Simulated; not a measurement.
## Structure relaxation of CdAs2

Computed with DFT PBE, scalar-relativistic, plane waves, PAW. Cutoff 420 eV, Γ-centred k mesh, Gaussian smearing, no spin polarisation in the final step.

The start puts CdAs2 on the quartz structure type (P3_221, No. 154), with Cd in place of Si, As in place of O, at a guessed volume.

```yaml
crystal:
  lattice:
    - [6.46060, 0.00000, 0.00000]
    - [-3.23030, 5.59505, 0.00000]
    - [0.00000, 0.00000, 7.10704]
  atoms:
    - { symbol: Cd, position: [0.46870, 0.00000, 0.66667] }
    - { symbol: Cd, position: [0.00000, 0.46870, 0.33333] }
    - { symbol: Cd, position: [0.53130, 0.53130, 0.00000] }
    - { symbol: As, position: [0.41690, 0.26590, 0.11960] }
    - { symbol: As, position: [0.73410, 0.15100, 0.78627] }
    - { symbol: As, position: [0.84900, 0.58310, 0.45293] }
    - { symbol: As, position: [0.26590, 0.41690, 0.88040] }
    - { symbol: As, position: [0.15100, 0.73410, 0.21373] }
    - { symbol: As, position: [0.58310, 0.84900, 0.54707] }
```

Cell and atoms relax at zero pressure; the relaxation can't lower the symmetry of the start. After a coarse first stage the cell is made exact in the group found at 0.06 Å.

Energies over the elements count from the elements' standard structures at the same level, with no empirical corrections.

(1) Which crystal results?

(2) What are its volume, energy, density and gap?

Answers

(1) It keeps P3_221 (No. 154), but not the shape of the type it started on. Conventional cell: a = 6.286 Å, c = 7.309 Å. Cd has 2 As at 2.65 Å and 2 As at 2.95 Å; As is coordinated by 2 As at 2.48–2.52 Å, 1 Cd at 2.65 Å and 1 Cd at 2.95 Å.

```cif
data_structure
_symmetry_space_group_name_H-M 'P3_221'
_symmetry_Int_Tables_number 154
_cell_length_a 6.2861
_cell_length_b 6.2861
_cell_length_c 7.3085
_cell_angle_alpha 90.000
_cell_angle_beta 90.000
_cell_angle_gamma 120.000
_cell_volume 250.10
loop_
_atom_site_label
_atom_site_type_symbol
_atom_site_symmetry_multiplicity
_atom_site_Wyckoff_symbol
_atom_site_fract_x
_atom_site_fract_y
_atom_site_fract_z
_atom_site_occupancy
Cd1 Cd 3 a 0.29365 0.00000 0.66667 1
As1 As 6 c 0.33031 0.23043 0.15216 1
```

(2) The volume per atom is 27.79 Å³, the density is 5.22 g/cm³ and the energy over the elements is 0.107 eV/atom. The gap on the 6×6×6 mesh is 0.17 eV.

The final run used a 6×6×6 mesh on its 9-atom cell and 0.02 eV smearing. Symmetry constrained the relaxation, so the result can be a saddle point. The steps took about 22 core-minutes in all.